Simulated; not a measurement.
**Which arrangement of a defect in α-quartz SiO2 is lowest?**

Calculated with an electronic-structure code (density functional theory, PAW, plane waves); no spin–orbit coupling unless a column names it. Supercell Si25O48, charge +4, a = 9.902 Å, b = 9.902 Å, c = 10.886 Å, α = 90.00°, β = 90.00°, γ = 120.00°, the single k point (¼, ¼, ¼) without its symmetry partners. All starts hold the same atoms, so total energies compare directly. Each was relaxed with PBEsol in a fixed cell; other functionals are single points on PBEsol atoms.

Starts (places in fractions of the cell):
- start 1: Si started in the widest void at (0.500, 0.674, 0.583)
- start 2: an added Si started as a split pair with an O atom at (0.427, 0.294, 0.440)
- start 3: an added Si started as a split pair with a Si atom at (0.265, 0.265, 0.500)

Problem. Which start is likely to end lowest, and by about how much?

Solution. PBEsol: start 3, by 0.25 eV over the next; HSE06: start 3, by 0.53 eV over the next.

```csv
start,PBEsol energy above the lowest (eV),HSE06 energy above the lowest (eV),"moment (μB; PBEsol, HSE06)",nearest atoms at the end (Å)
start 1,0.25,0.53,0 (no spin),"O 1.82, O 1.82, O 1.84, O 1.84"
start 2,0.25,0.53,0 (no spin),"O 1.82, O 1.82, O 1.84, O 1.84"
start 3,0.00,0.00,0 (no spin),"O 1.56, O 1.56, O 1.74, O 1.85"
```

The functionals agree on the lowest. By HSE06 the Boltzmann weight of the second against the lowest is about 0.002 at 1000 K, before site counts and vibrations. In start 2, start 3 an atom moved over 1.2 Å, so the end is another structure than the start's name says. All ends ran without spin; a pair of light atoms that share a site can have a triplet below.

Nearest atoms count from the first placed atom, else from the first vacant site. Each end is a point of small forces, not tested as a minimum, and a lower structure may exist that no start reached.

Wall times with 73 atoms in the input: PBEsol relaxation (3 runs), 13 to 15 s each; HSE06 single point (3 runs), 17 s each. They ran on one NVIDIA GB300 GPU, with 8 threads of Arm Neoverse V2. Launch command: `dft run in.yaml --threads 8 --pin off --max-ram 118750MiB --runs-dir r --events-out ev --progress --plain --backend cuda --devices 0,`. This isn't a like-for-like benchmark. The hosts were shared with other jobs. The program was a development build.
